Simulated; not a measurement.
Energies and gaps of 2 cells of BiTeI

2 cells of BiTeI were relaxed with r2SCAN. Simulated, non-magnetic, generated structures, which need not be known phases.

- Janus 1T monolayer: the sheet's in-plane cell has a = 4.402 Å, b = 4.402 Å (γ = 120.0°), and its outermost atoms lie 3.76 Å apart along the normal. Bi has 3 Te at 3.05 Å and 3 I at 3.27 Å; Te has 3 Bi at 3.05 Å; I has 3 Bi at 3.27 Å.
- Janus 2H monolayer: in-plane lattice: a = 4.277 Å, b = 4.277 Å, γ = 120.0°; thickness between the outer nuclei 4.04 Å. Around Bi lie 3 Te at 3.06 Å and 3 I at 3.33 Å; around Te lie 3 Bi at 3.06 Å; around I lie 3 Bi at 3.33 Å.

Energies are counted from the lowest cell, each relaxed with the functional named (k spacing about 0.3 1/Å); gaps are on the r2SCAN cells (d direct, i indirect).
```csv
structure,a (Å),thickness (Å),"E, r2SCAN (meV/atom)","E, PBEsol (meV/atom)","E, LDA (meV/atom)","E, PBE (meV/atom)","gap, PBE (eV)","gap, r2SCAN (eV)","gap, HSE06 (eV)","gap, PBE0 (eV)"
Janus 1T monolayer,4.402,3.76,0,0,0,0,1.52 i (K–Γ (0.70) → Γ),1.82 i (K–Γ (0.72) → Γ),2.07 i (K–Γ (0.72) → Γ),2.68 i (K–Γ (0.72) → Γ)
Janus 2H monolayer,4.277,4.04,119,107,106,109,1.65 i (Γ → K),1.86 i (K–Γ (0.70) → K),2.17 i (K–Γ (0.70) → K),2.80 i (K–Γ (0.70) → K)
```

Among these cells the lowest with r2SCAN is Janus 1T monolayer, 119 meV an atom below the next, Janus 2H monolayer. Other structures, not computed here, could lie lower. PBEsol, LDA, PBE agree on the lowest cell.

Against Janus 1T monolayer (HSE06 gap 2.07 eV): Janus 2H monolayer +0.10 eV at -5.6 % area.

Spin-orbit coupling is left out; in compounds of Pb, Bi, Tl or Hg it can lower a gap by up to about 1 eV, split its edges or invert the bands.

Where an edge lies off the special points, it is a point of the mesh or the k point where a search put PBE's edge or least direct gap, reused for the other functionals, whose own edges may lie a little apart.

The meshes of the hybrids are coarse, so their gaps aren't converged to the digits shown.

For some runs the program warns that the potential is rough where the density is thin, which bears on empty states near the vacuum.

Run times: 16 timed runs behind this (inputs of 3 atoms) took 8.1 s to 6 min of wall time each (median 17 s), on 4 threads of AMD EPYC 7R43 (Zen 3) or Intel Xeon Platinum 8488C (Sapphire Rapids). Of these: PBE band structure (2 runs), 8.1 to 8.9 s each; LDA relaxation (2 runs), 10 to 16 s each; PBEsol relaxation (2 runs), 11 to 16 s each; PBE relaxation (2 runs), 18 to 45 s each; HSE06 single point (2 runs), 4.1 to 5.7 min each; PBE0 single point (2 runs), 5 to 6 min each. This isn't a like-for-like benchmark. The hosts were shared, and the program was a development build.
